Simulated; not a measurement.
# Charge transition levels of Se started on a N site in β-Si3N4 (first site at 0.333, 0.667, 0.417 in fractions of the cell)

Supercell of 42 atoms (a = 7.625 Å, b = 7.625 Å, c = 8.731 Å, α = 90.00°, β = 90.00°, γ = 120.00°), the single k point (¼, ¼, ¼) without its symmetry partners, the program with PAW and plane waves, without spin–orbit coupling. Each charge state was relaxed with PBEsol; other functionals are single points on PBEsol atoms; where several starts ran, each row takes the lowest. The valence top and gap of the host come from its small cell on a dense mesh, with the band extrema sought between the mesh points, lined up by the mean potential. Energies hold the monopole and alignment terms (assumed dielectric constant 8) and put the Fermi level at the host's valence top.

PBEsol (host gap 4.19 eV):

```csv
charge,energy less that of q = +1 (eV),moment (μB),nearest atoms to the placed atom or the middle of the vacant sites (Å)
+1,0.000,0 (no spin),"Si 2.16, Si 2.17, Si 2.17, N 2.88"
0,2.905,1.0,"Si 2.15, Si 2.16, N 2.69, Si 2.74"
```

Task: Where do the PBEsol transition levels lie? A level (q/q′) is [E(q′) − E(q)]/(q − q′).

Result: Among the charges computed, from the valence top: (+1/0) at 2.91 eV.

HSE06 (host gap 5.76 eV):

| charge | energy less that of q = +1 (eV) | moment (μB) | nearest atoms to the placed atom or the middle of the vacant sites (Å) |
| --- | --- | --- | --- |
| +1 | 0.000 | 0 (no spin) | Si 2.16, Si 2.17, Si 2.17, N 2.88 |
| 0 | 3.915 | 1.0 | Si 2.15, Si 2.16, N 2.69, Si 2.74 |

Task: Where do the HSE06 transition levels lie? A level (q/q′) is [E(q′) − E(q)]/(q − q′).

Result: Among the charges computed, from the valence top: (+1/0) at 3.91 eV.

r²SCAN (host gap 4.98 eV):

```tsv
charge	energy less that of q = +1 (eV)	moment (μB)	nearest atoms to the placed atom or the middle of the vacant sites (Å)
+1	0.000	0 (no spin)	Si 2.16, Si 2.17, Si 2.17, N 2.88
0	3.241	1.0	Si 2.15, Si 2.16, N 2.69, Si 2.74
```

Task: Where do the r²SCAN transition levels lie? A level (q/q′) is [E(q′) − E(q)]/(q − q′).

Result: Among the charges computed, from the valence top: (+1/0) at 3.24 eV.

Task: By HSE06 the formation energies against the elements at the valence top are 2.94 eV (q = +1), 6.86 eV (q = 0). Which of these states is stable with the Fermi level 4.32 eV above the valence top?

Result: E(q) + q·E_F gives 7.26 eV (q = +1), 6.86 eV (q = 0), so q = 0 (charges beyond the list could lie lower).

Each state relaxed from few starts and may have missed a lower structure; the structure can change with the charge, also beyond the atoms listed.

The alignment term reaches 0.33 eV here, and the levels are uncertain by a good part of that.

Se on the N site gives a deep donor level in the upper part of the gap with all three functionals, too far below the conduction band for ready thermal release of its electron. Se brings one valence electron more than N. In the positive state it can therefore act much like a selenonium centre, with three Se–Si bonds and a lone pair. These bonds are short for Se–Si, as expected for a large atom squeezed into a nitrogen site.

The added electron has no bonding orbital to enter. In the neutral state only two short Se–Si contacts remain, and the next Si, at 2.74 Å, is at most weakly bound. This suggests that the electron occupies a Se–Si antibonding or Si dangling-bond orbital, in line with the moment of 1.0 μB, and that the bond opening helps to make the level deep. The level rises with the host gap from PBEsol through r²SCAN to HSE06, probably in large part because the valence-top reference moves down. Without a spin density, the share of the unpaired electron on Si and Se remains open.

Wall-clock times, where recorded: PBEsol single point (5 runs, 2 to 42 atoms), 2.1 to 31 s each on 2 to 8 threads, plus one NVIDIA GB300 GPU for one of the runs; r2SCAN single point (7 runs, 2 to 42 atoms), 2.2 to 46 s each on 2 to 8 threads, plus one NVIDIA H100 GPU for 2 of the runs; HSE06 single point (6 runs, 2 to 42 atoms), 22 to 90 s each on 2 to 7 threads, plus one NVIDIA H100 GPU for 2 of the runs; PBEsol relaxation (2 runs, 42 atoms), 22 to 76 s each on one NVIDIA H100 GPU, with 2 threads. They ran on 2 to 8 threads of various AMD EPYC, Arm Neoverse and Intel Xeon processors (where recorded), plus one NVIDIA GB300 or H100 GPU for 7 of the runs. Launch command of the longest: `dft run in.yaml --threads 2 --pin off --max-ram 30400MiB --runs-dir r --events-out ev --progress --plain --backend cuda --devices 0, --max-vram 18GiB`. Each time covers all that its run computed. Some machines were shared, and the program was a development build.
